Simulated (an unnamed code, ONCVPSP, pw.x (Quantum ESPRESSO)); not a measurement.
# germanium: does the ONCV potential hold in the solid?

```json
{"Element": "germanium", "Generator": "ONCVPSP 4.0.1.1 (patched build)", "Type": "optimised norm-conserving Vanderbilt (ONCV)", "Functional": "LDA (Perdew-Wang 92)", "Relativity": "scalar-relativistic", "Frozen core": "[Ar] 3d10", "Valence charge": "4", "Reference configuration": "4s2 4p2", "Partial waves": "4s: rc 1.80 bohr, ncon 3, nbas 6, qcut 2.9 1/bohr, 2 projectors, debl 2.6 Ha; 4p: rc 2.15 bohr, ncon 4, nbas 9, qcut 4.2 1/bohr, 1 projector", "Local potential": "polynomial inside 1.45 bohr (lpopt 4, dvloc0 0 Ha)", "Core correction": "Teter function, fcfact 4, rcfact 1"}
```

Atomic tests: cutoffs needed: 24 Ha and 41 Ha (the cutoffs (Ha) at which the residual kinetic energy of the hardest occupied pseudo-wave falls to 1 and 0.1 mHa per electron); ghost test: no bound ghost flagged; GHOST(+) flagged for s at 148.0 eV; largest excitation error: +111 meV (all-electron minus pseudo) for 4s1 4p0, out of 4 test configurations.

Crystal test: diamond Ge in pw.x 7.5, no spin, 8³ k-points, Fermi–Dirac smearing 0.01 Ry, cutoffs 95/380 Ry. The reference is all-electron LAPW (unnamed code) with the same functional, mesh and smearing; V0 and B0 come from Birch–Murnaghan fits to the pressures at five volumes. Errors are pseudo minus all-electron; Δ is the rms difference of the E(V) curves that follow from these fits, minima aligned, over ±6 % about the mean V0. Mesh and smearing are coarse, so the numbers serve the comparison and aren't converged zero-temperature values; the lattice is a test structure that the element need not adopt.

| V (Å³/atom) | P all-electron (GPa) | P pseudo (GPa) |
| --- | --- | --- |
| 21.111 | 4.14 | -9.23 |
| 21.666 | 1.94 | -10.49 |
| 22.222 | 0.06 | -11.54 |
| 22.778 | -1.56 | -12.39 |
| 23.333 | -2.98 | -13.06 |

All-electron: a0 = 5.625 Å (V0 = 22.24 Å³/atom), B0 = 69.8 GPa.

Pseudopotential: mean pressure error (GPa): -11.66. The pressure does not cross zero within the volumes sampled, so no fit is given. This is a poor potential for the solid.

At the middle volume, how do free energy and pressure move when the wave cutoff is lowered (ecutrho kept at four times it)?

```
cutoff (Ry)  shift of F (meV/atom)  shift of P (GPa)
         43                  +65.3             -1.15
         57                  +10.3             -0.38
         76                   +4.3             -0.09
```

The run at the middle volume (29 k-points, 7 iterations) took about 20 s on one core of a shared host (Neoverse-V1, 32 threads, 247 GiB, load 14).
